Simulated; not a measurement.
# A single-point run on PbSe

Aim: for PbSe, a known structure type filled with other elements, at an estimated volume, find its forces and stress, its levels, and how its atoms share the electrons. The atoms and the cell stay fixed.

Program: an electronic-structure code. Level of theory: DFT, r2SCAN, no spin polarisation, plane waves, PAW. These are calculated values, not measurements.

**Measured values to compare with.**

From a printed reference work, monograph, for a bulk crystal of PbSe at 4.2 K: band gap 0.15 eV (direct).

How close the calculation comes is told below.

### 1 The structure

Symmetry: Fm-3m, No. 225, cubic system. Conventional cell: a = 6.159 Å, b = 6.159 Å, c = 6.159 Å, α = 90.00°, β = 90.00°, γ = 90.00°. Pb (site symmetry m-3m) is surrounded by 6 Se at 3.08 Å. Se (site symmetry m-3m) has 6 Pb at 3.08 Å as nearest neighbours.

Its coordinates follow in the input file.

Its first density is an earlier solution for the same cell, read from a checkpoint.

### 2 Self-consistent run

The input, input.yaml:

```yaml
crystal:
  lattice:
    - [0.0, 3.079487, 3.079487]
    - [3.079487, 0.0, 3.079487]
    - [3.079487, 3.079487, 0.0]
  atoms:
    - { symbol: Pb, position: [0.0, 0.0, 0.0] }
    - { symbol: Se, position: [0.5, 0.5, 0.5] }
  symmetry: { tolerance: 0.0003 }
kpoints:
  mp_grid: { grid: [7, 7, 7], shift: [0, 0, 0] }
  band_path:
    path:
      - [0.0, 0.0, 0.0]
      - [0.5, 0.0, 0.5]
      - [0.625, 0.25, 0.625]
      - [0.375, 0.375, 0.75]
      - [0.0, 0.0, 0.0]
      - [0.5, 0.5, 0.5]
      - [0.5, 0.25, 0.75]
      - [0.5, 0.0, 0.5]
    npoints: 20
magnetization:
  spin_polarized: false
scf:
  occupations: { method: fermi_dirac }
  lower_state_search: "off"
  max_iter: 200
hamiltonian:
  pseudopotentials: { kind: paw }
  xc: r2scan
basis:
  ecutwfc: 500
  fft_grid_basis: typed
output:
  forces: true
  stress: true
  eigenvalues: true
  bader: true
  populations: true
  elf: true
  write_potential: true
  volumetric_format: npy
  dos:
    e_range: [-12, 8]
    de: 0.05
    projected: { site_lists: { Pb: [Pb], Se: [Se] } }
checkpoint:
  read: saved_state
```

Launch:

```bash
> dft run input.yaml --threads 1 --pin off --max-ram 2560MiB --backend cpu --events-out ev --progress --plain --runs-dir out
```

Standard output, shortened:

```text
Warning: RAYON_NUM_THREADS=1 ignored (pool sized by the plan → 1); use --threads N
[...]
Pseudopotentials: kind: paw
Pseudopotential: Pb, paw, valence charge 14, recommended cutoff 500 eV (meta_gga), Pb.paw
Pseudopotential: Se, paw, valence charge 16, recommended cutoff 500 eV (meta_gga), Se.paw
Functional definition: r2SCAN
[...]
Crystal: 2 atoms, lattice volume = 58.407 Å³
Basis set: ecut = 500 eV, 1459 PW (Γ), exchange–correlation on 128×128×128 points (64 copies of the dense FFT grid, shifted against one another)
Bands: 19, of which v1, the nominal top of the filled ones, is band 15 counted from 1 (14 counted from 0)
Symmetry: 48 space group operations
Space group: Fm-3m (ITA 225), of the structure as read, at distance tolerance 1.2e-3 Å
k-points: 20 of 343
[...]
SCF iter   1: F=-17400.333130 eV  HF=-17400.332986 eV  |F-HF|=1.44e-4  |Δ(HF+E_count)|=         —  Δρ=6.57e-4  dr2=9.53e-5  dr2_τ=4.82e-5  ethr=5.04e-7  ⟨swp⟩=2.4  Hψ=2817  notcnv=0
[...]
SCF iter   5: F=-17400.333204 eV  HF=-17400.333204 eV  |F-HF|=9.65e-9  |Δ(HF+E_count)|=   3.06e-7  Δρ=7.64e-6  dr2=1.81e-8  dr2_τ=7.01e-10  ethr=3.33e-10  ⟨swp⟩=9.5  Hψ=2671  notcnv=0
[...]
NSCF: frozen V_eff on 141 k-points
SCF converged after 5 iterations
Free energy (F): -17400.333204 eV
[...]
E sigma→0 (E₀):  -17400.333038 eV
Entropy (-TS):   -0.000331 eV (-0.165 meV/atom)
Fermi energy:    8.935857 eV
[...]
--- Forces (eV/Å), atoms counted from 1 ---
  atom   1  Pb    -0.00000000     0.00000000    -0.00000000
  atom   2  Se     0.00000000    -0.00000000     0.00000000
[...]
--- Stress (GPa, compression-positive) ---
        0.459559      -0.000000       0.000000
       -0.000000       0.459559      -0.000000
        0.000000       0.000000       0.459559
  P = ⅓ Tr σ = 0.4596 GPa (4.596 kbar)
--- Band table (eV; the first three rows and the last of 20) ---
  k-point 0: bands = ["-39.3744", "-39.3744", "-39.3710", "-39.3710", "-39.3710", "-8.9070", "-8.9070", "-8.9070", "-8.8983", "-8.8983", "-5.4080", "2.2126", "6.6328", "6.6328", "6.6328", "13.5761", "13.5761", "13.5761", "15.5767"]
[...]
--- Löwdin populations: 2 sites ---
  site symbol       q [e]
     0     Pb     13.4897
     1     Se     16.4562
  spilling = 0.001804 (of n_electrons = 30.000000)
--- Bader charges: 2 sites ---
  site symbol  charge [e]  shift [e]
     0     Pb      0.9547     0.0000
     1     Se     -0.9547     0.0000
  estimated error of the sums over rays = 4.4e-4 e
```

Run time: 11 s. Hardware: 1 thread of Intel Xeon 6975P-C (Granite Rapids), shared host; peak memory 0.54 GiB.

### 3 How far from equilibrium

All forces vanish by the symmetry of the sites.

Principal stresses (compression positive): 0.46, 0.46, 0.46 GPa; their mean, the pressure, is 0.46 GPa.

### 4 Bands along the path

From bands.tsv, levels at the corners of the path, in eV from the valence-band top on the mesh:

| point | band 13 | band 14 | band 15 | band 16 | band 17 | band 18 |
| --- | --- | --- | --- | --- | --- | --- |
| Γ | -1.75 | -1.75 | -1.75 | 5.19 | 5.19 | 5.19 |
| X | -4.80 | -3.08 | -3.08 | 4.29 | 6.12 | 6.12 |
| U | -4.40 | -2.57 | -2.19 | 3.88 | 4.47 | 5.97 |
| K | -4.40 | -2.57 | -2.19 | 3.88 | 4.47 | 5.97 |
| Γ | -1.75 | -1.75 | -1.75 | 5.19 | 5.19 | 5.19 |
| L | -1.34 | -1.34 | 0.19 | 0.83 | 2.15 | 2.15 |
| W | -4.05 | -4.05 | -0.65 | 2.38 | 5.49 | 5.49 |
| X | -4.80 | -3.08 | -3.08 | 4.29 | 6.12 | 6.12 |

The same bands between the corners:

```
distance (1/Å)  band 15  band 16
          0.00    -1.75     5.19
          0.31    -0.76     2.71
          0.61    -2.35     3.74
          0.92    -3.05     4.33
          1.09    -3.04     4.33
          1.20    -2.82     4.42
          1.31    -2.47     4.23
          1.44    -1.91     3.61
          1.63    -0.79     2.37
          1.82    -1.10     2.71
          2.01    -2.19     3.88
          2.33    -0.71     2.01
          2.65    -0.57     2.34
          2.98    -1.64     4.81
          3.26    -1.55     4.45
          3.53    -0.84     2.64
          3.79    -0.12     1.27
          4.04     0.03     0.96
          4.26    -0.62     1.72
          4.48    -0.67     2.17
          4.69    -0.65     2.38
          4.85    -1.34     3.26
          5.00    -2.40     4.55
          5.15    -3.03     4.31
```

### 5 Total and projected density of states

Counts of states in windows (eV from the Fermi level; tetrahedra), total and projected:

| from | to | total | Pb s | Pb p | Se p |
| --- | --- | --- | --- | --- | --- |
| -9.0 | -8.0 | 1.69 | 1.29 | 0.02 | 0.28 |
| -8.0 | -7.0 | 0.21 | 0.14 | 0.00 | 0.03 |
| -7.0 | -6.0 | 0.00 | 0.00 | 0.00 | 0.00 |
| -6.0 | -5.0 | 0.03 | 0.00 | 0.01 | 0.02 |
| -5.0 | -4.0 | 0.69 | 0.01 | 0.26 | 0.41 |
| -4.0 | -3.0 | 1.66 | 0.03 | 0.47 | 1.13 |
| -3.0 | -2.0 | 2.07 | 0.06 | 0.35 | 1.62 |
| -2.0 | -1.0 | 1.45 | 0.21 | 0.18 | 1.03 |
| -1.0 | 0.0 | 0.11 | 0.02 | 0.01 | 0.07 |
| 0.0 | 1.0 | 0.05 | 0.00 | 0.03 | 0.01 |
| 1.0 | 2.0 | 1.01 | 0.01 | 0.74 | 0.12 |
| 2.0 | 3.0 | 1.37 | 0.01 | 1.06 | 0.18 |
| 3.0 | 4.0 | 1.70 | 0.01 | 1.09 | 0.34 |

On the mesh the valence top lies at -0.55 eV and the conduction bottom at 0.53 eV on this scale.

### 6 Charges

By element, from the tables in the log (a charge is positive for electrons lost): Löwdin charges also hold the electrons that the projection spills.

| element | atoms | Bader charge (e) | Bader volume (Å³) | Löwdin charge (e) |
| --- | --- | --- | --- | --- |
| Pb | 1 | +0.95 | 25.8 | +0.51 |
| Se | 1 | -0.95 | 32.6 | -0.46 |

### 7 Fields in real space

Maps in the plane spanned by b and c at height 0.000 along a (axes of the input's cell), one cell: b runs left to right (13 points from zero), c bottom to top (13 points), 60° apart. Inside the augmentation spheres the fields are the smooth ones.

Valence density. Ten steps from '0' (0.05 e/Å³) to '9' (10.30 e/Å³), finer at the low end (step k begins (100^(k/10) - 1)/99 of the way up):
```
9975200000257
7775210000125
4554210000012
1222100000000
0011000000000
0000000000000
0000000000000
0000000000110
1000000001222
4210000012455
7521000012577
9752000002579
9974100001479
```

ELF. Values, 13 rows by 13 columns:
```
0.02 0.02 0.21 0.44 0.33 0.15 0.07 0.06 0.07 0.15 0.33 0.44 0.21
0.32 0.21 0.32 0.44 0.35 0.19 0.09 0.09 0.09 0.09 0.19 0.35 0.44
0.42 0.44 0.44 0.42 0.33 0.19 0.10 0.14 0.17 0.14 0.10 0.19 0.33
0.27 0.33 0.35 0.33 0.27 0.15 0.09 0.14 0.22 0.22 0.14 0.09 0.15
0.09 0.15 0.19 0.19 0.15 0.09 0.07 0.10 0.17 0.22 0.17 0.09 0.07
0.05 0.07 0.09 0.10 0.09 0.07 0.05 0.06 0.10 0.14 0.14 0.09 0.06
0.05 0.06 0.09 0.14 0.14 0.10 0.06 0.05 0.07 0.09 0.10 0.09 0.07
0.09 0.07 0.09 0.17 0.22 0.17 0.10 0.07 0.09 0.15 0.19 0.19 0.15
0.27 0.15 0.09 0.14 0.22 0.22 0.14 0.09 0.15 0.27 0.33 0.35 0.33
0.42 0.33 0.19 0.10 0.14 0.17 0.14 0.10 0.19 0.33 0.42 0.44 0.44
0.32 0.44 0.35 0.19 0.09 0.09 0.09 0.09 0.19 0.35 0.44 0.32 0.21
0.02 0.21 0.44 0.33 0.15 0.07 0.06 0.07 0.15 0.33 0.44 0.21 0.02
0.01 0.02 0.32 0.42 0.27 0.09 0.05 0.05 0.09 0.27 0.42 0.32 0.02
```

Atoms within 0.2 Å of the plane, in fractions of b and c: Pb at (0.00, 0.00).

Scans along the contacts give these minima of the density:

| contact | length (Å) | minimum at (fraction) | density (e/Å³) | ELF |
| --- | --- | --- | --- | --- |
| Pb1–Se2 | 3.079 | 0.50 | 0.206 | 0.28 |

### 8 Results

| quantity | value |
| --- | --- |
| largest force | 0.000 eV/Å |
| pressure | 0.5 GPa |
| formation energy (elements from separate runs) | -0.68 eV/atom |
| gap (mesh and path) | 0.64 eV, direct |
| Bader charges | Pb +0.95, Se -0.95 e |

The levels show a gap of 0.64 eV, direct at the points sampled; within 0.7 eV of the edges the states project mainly on Se p (67 %) and Pb s (19 %) below and Pb p (69 %) and Se s (13 %) above. Spin-orbit coupling is left out, and with elements this heavy it can move the gap by tenths of an eV. The cell is close to its equilibrium volume (0.5 GPa). By Bader's partition Pb gives up most (+0.95 e) and Se takes most (-0.95 e). Set against separate runs on the elements (Pb fcc, Se trigonal (grey) selenium), it forms at -0.68 eV per atom, a bound cell by that test.

A measured gap of PbSe is 0.15 eV (direct; 4.2 K; a printed reference work, monograph); the calculated 0.64 eV misses it by +323.3 %. 2 values of this kind are on record (0.15 to 0.28 eV); this one was drawn at random. The calculation is for zero temperature, without spin-orbit coupling, at a pressure of 0.5 GPa, and reads a Kohn-Sham gap on the points sampled.

Limits of this run: the mesh misses a band edge that the path finds.
